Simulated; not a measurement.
ZnSnP2, ordered on the zincblende lattice (Pmn2_1) with 8 atoms a cell at its r2SCAN geometry, run at 2 levels of theory. No spin polarisation. The prototype was imposed, so other structures may be more stable.

The r2SCAN input:
```yaml
crystal:
  lattice:
    - [4.0219214773, 0.0, 0.0]
    - [0.0, 8.0134794778, 0.0]
    - [0.0, 0.0, 5.6398441854]
  atoms:
    - { symbol: Zn, position: [0.0, 0.6106756304, -0.0179368318] }
    - { symbol: P, position: [0.5, 0.6088768394, 0.7651215241] }
    - { symbol: Zn, position: [0.5, 0.3893243696, 0.4820631682] }
    - { symbol: P, position: [0.0, 0.3911231606, 0.2651215241] }
    - { symbol: Sn, position: [0.0, 0.1390169754, 0.0165912845] }
    - { symbol: P, position: [0.5, 0.1393540767, 0.7362240231] }
    - { symbol: Sn, position: [0.5, 0.8609830246, 0.5165912845] }
    - { symbol: P, position: [0.0, 0.8606459233, 0.2362240231] }
kpoints:
  mp_grid: { grid: [6, 4, 4] }
  band_path:
    path:
      - [0.0, 0.0, 0.0]
      - [0.5, 0.0, 0.0]
      - [0.5, 0.5, 0.0]
      - [0.0, 0.5, 0.0]
      - [0.0, 0.0, 0.5]
      - [0.5, 0.0, 0.5]
      - [0.5, 0.5, 0.5]
      - [0.0, 0.5, 0.5]
    npoints: 1
hamiltonian:
  xc: r2scan
scf:
  occupations: { method: fixed }
  n_extra_bands: 6
output:
  forces: true
  stress: true
  eigenvalues: true
```

Main results, then, where recorded, the levels near the gap in eV from the Fermi energy (columns number the bands from 0), one row a point of the path (Γ, X, S, Y, Z, U, R, T):
```
Crystal: 8 atoms, lattice volume = 181.770 Å³
Symmetry: 4 space group operations
Space group: Pmn21 (ITA 31)
```
```
Basis set: ecut = 500 eV, 4607 PW (Γ)
k-points: 36 of 96 (time reversal used)
SCF 1 converged in 8 iterations: F = -21767.025286 eV  dr2 = 5.11e-8
Free energy (F): -21767.025286 eV
Fermi energy:    7.434084 eV
--- Forces (eV/Å), atoms counted from 1 ---
  atom   1  Zn      0.00000      0.00330      0.00317
  atom   2  P       0.00000      0.00085    -0.00046
  atom   3  Zn      0.00000    -0.00330      0.00317
  atom   4  P       0.00000    -0.00085    -0.00046
  atom   5  Sn      0.00000    -0.00042    -0.00034
  atom   6  P       0.00000    -0.00029    -0.00236
  atom   7  Sn      0.00000      0.00042    -0.00034
  atom   8  P       0.00000      0.00029    -0.00236
--- Stress (GPa, compression-positive) ---
       -0.022891       0.000000       0.000000
        0.000000      -0.001812       0.000000
        0.000000       0.000000      -0.008781
  P = ⅓ Tr σ = -0.0112 GPa (-0.112 kbar)
```
```tsv
band_33	band_34	band_35	band_36	band_37	band_38
-0.424	-0.228	-0.019	0.598	1.003	1.186
-2.782	-1.413	-1.413	1.078	1.078	1.248
-2.897	-2.249	-2.249	1.867	1.867	1.927
-1.130	-1.058	0.000	1.174	1.269	2.738
-1.206	-1.034	-1.034	0.774	0.774	1.849
-1.574	-1.155	-1.155	0.902	0.902	3.418
-2.670	-1.587	-1.587	2.049	2.049	3.242
-1.619	-1.107	-1.107	1.403	1.403	3.152
```

With r2SCAN the valence top lies at Y and the conduction bottom at Γ, 0.60 eV higher; the smallest vertical gap, at Γ, is 0.62 eV. Least and direct gap differ so little that the kind isn't settled.

HSE06. Against the first input these blocks differ (the band path and keys that only write files left aside):
```yaml
kpoints:
  mp_grid: { grid: [4, 2, 4] }
hamiltonian:
  xc: hse06
```

```
Basis set: ecut = 420 eV, 3557 PW (Γ)
k-points: 18 of 32 (time reversal used)
SCF 1 stopped early in 6 iterations: F = -21710.279500 eV  dr2 = 1.66e-6
Exchange kernel: α = 0.2500, screened, ω = 0.2079 Å⁻¹, Wigner–Seitz truncation, v(0) = 1038.9030 eV·Å³, q-mesh 4×2×4
SCF 2 stopped early in 7 iterations: F = -21720.579636 eV  dr2 = 1.35e-5
hybrid outer 1: dexx = +3.999e-2 eV, tail = 1.62e-4 eV
SCF 3 converged in 7 iterations: F = -21720.578291 eV  dr2 = 8.16e-10
hybrid outer 2: dexx = +4.510e-6 eV, tail = 6.46e-8 eV, Δε = 3.50e-3 eV, ΔF = 1.25e-2 eV/Å
SCF 4 converged in 2 iterations: F = -21720.578291 eV  dr2 = 6.55e-10
hybrid outer 3: dexx = +2.095e-9 eV, tail = 1.55e-9 eV, Δε = 1.08e-4 eV, ΔF = 7.84e-5 eV/Å
Free energy (F): -21720.578291 eV
Fermi energy:    7.144030 eV
--- Forces (eV/Å), atoms counted from 1 ---
  atom   1  Zn      0.00000    -0.00611    -0.02994
  atom   2  P       0.00000      0.20516    -0.10281
  atom   3  Zn      0.00000      0.00611    -0.02994
  atom   4  P       0.00000    -0.20516    -0.10281
  atom   5  Sn      0.00000    -0.01900    -0.00085
  atom   6  P       0.00000    -0.22666      0.13360
  atom   7  Sn      0.00000      0.01900    -0.00085
  atom   8  P       0.00000      0.22666      0.13360
--- Stress (GPa, compression-positive) ---
        0.783383       0.000000       0.000000
        0.000000       0.691967       0.000000
        0.000000       0.000000       0.098814
  P = ⅓ Tr σ = 0.5247 GPa (5.247 kbar)
```
```tsv
band_33	band_34	band_35	band_36	band_37	band_38
-0.403	-0.183	-0.010	1.044	1.414	1.693
-2.883	-1.442	-1.442	1.496	1.496	1.738
-2.999	-2.313	-2.313	2.328	2.328	2.460
-1.137	-1.049	0.000	1.632	1.761	3.244
-1.233	-1.069	-1.069	1.240	1.240	2.354
-1.597	-1.154	-1.154	1.391	1.391	3.965
-2.708	-1.615	-1.615	2.586	2.586	3.770
-1.646	-1.146	-1.146	1.870	1.870	3.718
```

The HSE06 gap is indirect, 1.04 eV (Y to Γ), below the direct gap of 1.05 eV at Γ. Least and direct gap differ so little that the kind isn't settled. With the atoms held, the mean pressure is +0.5 GPa (compression positive). (The program warns that its thresholds are loose for a hybrid's stress.)

The hybrids run on coarser meshes, which limits their stresses and small splittings of levels.

Totals of different functionals can't be compared.

Spin-orbit coupling is left out, which matters wherever the heavy atoms make up the band edges.

The meshes of the hybrids are coarse, so their gaps aren't converged to the digits shown.

Timing: 5 timed runs behind this (inputs of 8 atoms) needed 23 s to 2.6 min of wall time each (median 79 s), on 2 threads of AMD EPYC 7R13 (Zen 3), plus one NVIDIA H100 GPU for one of the runs. Of these: r2SCAN single point, 23 s on 2 threads; r2SCAN relaxation, 79 s on 2 threads; HSE06 single point, 2.6 min on one NVIDIA H100 GPU, with 2 threads. This isn't a like-for-like benchmark. The hosts were shared with other jobs. The program was a development build.
